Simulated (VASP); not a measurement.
# Assorted molecules under 3 functionals: screened Coulomb integrals of an active space by constrained RPA

VASP 6.6.1; each system has one starting cell and one k mesh. ENCUT: 420 eV. Room added around the molecule (Å): 9; Target states: HOMO to LUMO+1; Cutoff of the response function (eV): 80.

LDA runs on LDA potentials, the others on PBE ones.

Screened Coulomb integral, mean over all pairs of target states (eV):

| System | LDA | PBE | r2SCAN |
|---|---|---|---|
| ZnH₂ ([ZnH2]) | 6.66 | 6.54 | ? |
| N₂ (N#N) | 10.86 | 10.81 | 11.16 |
| SiO (O=[Si]) | 7.87 | 7.83 | 8.09 |
| PN (N#P) | 8.35 | 8.34 | 8.58 |

What does r2SCAN give for ZnH₂ ([ZnH2])?

Answer: 6.78.

Bare Coulomb integral, mean over all pairs (eV):

| System | LDA | PBE | r2SCAN |
|---|---|---|---|
| ZnH₂ ([ZnH2]) | 7.32 | 7.17 | 7.39 |
| N₂ (N#N) | 13.42 | 13.34 | 13.52 |
| SiO (O=[Si]) | 9.29 | 9.24 | 9.40 |
| PN (N#P) | 10.57 | 10.54 | 10.63 |

LDA above PBE for every system; r2SCAN above PBE for every system.

Limits: noted for N₂ (N#N), SiO (O=[Si]), PN (N#P): bands 6 and 7 have equal energies, and equal levels are mixed arbitrarily, so single integrals with them aren't fixed.

## Input for N₂ (N#N) under r2SCAN

INCAR.step1:
```
ALGO     = Normal         # electronic algorithm
EDIFF    = 1E-7           # SCF threshold, eV
ENCUT    = 420            # plane-wave cutoff, eV
ISMEAR   = -1             # smearing method
LASPH    = True           # aspherical terms in the spheres
LCHARG   = False          # write CHGCAR
LMIXTAU  = True         
LWAVE    = True           # write WAVECAR
METAGGA  = R2SCAN         # meta-GGA
NELM     = 150            # most SCF steps
PREC     = Accurate       # precision mode
SIGMA    = 0.02           # smearing width, eV
```

INCAR.step2, as INCAR.step1 but for:
```
- NELM = 150
+ LOPTICS = True
+ NBANDS = 268
+ NELM = 40
+ NELMIN = 12
```

INCAR.step3:
```
ALGO     = CRPA           # electronic algorithm
ENCUT    = 420            # plane-wave cutoff, eV
ENCUTGW  = 80             # cutoff of the response function
ISMEAR   = -1             # smearing method
LASPH    = True           # aspherical terms in the spheres
LCHARG   = False          # write CHGCAR
LMIXTAU  = True         
LOCALIZED_BASIS= BLOCH        
LWAVE    = False          # write WAVECAR
METAGGA  = R2SCAN         # meta-GGA
NBANDS   = 272            # bands
NCRPA_BANDS= 5 6 7        
NTARGET_STATES= 5 6 7        
PREC     = Accurate       # precision mode
PRECFOCK = Fast         
SIGMA    = 0.02           # smearing width, eV
```

KPOINTS:
```
k-points
0
Gamma
  1 1 1
```

POSCAR:
```
N
1.0
    9.9300000000      0.0000000000      0.0000000000
    0.0000000000      9.3000000000      0.0000000000
    0.0000000000      0.0000000000      9.4800000000
N
2
Direct
    0.5468781500      0.4838387100      0.5252953600
    0.4531218500      0.5161612900      0.4747046400
```

Commands (each step's output is kept before the next begins):
```
cat potpaw_PBE.64/N_GW/POTCAR > POTCAR
cp INCAR.step1 INCAR
mpirun -np 8 vasp_std > vasp.out
cp INCAR.step2 INCAR
mpirun -np 8 vasp_std > vasp.out
cp INCAR.step3 INCAR
mpirun -np 8 vasp_std > vasp.out
```

Cost: 12 timed runs behind this (inputs of 2 to 3 atoms) took 22 s to 3.4 min of wall time each (median 48 s), on 8 MPI ranks of AMD EPYC 9R45 (Zen 5) or Intel Xeon Platinum 8488C (Sapphire Rapids). The hosts were shared with other jobs, which can slow a run.
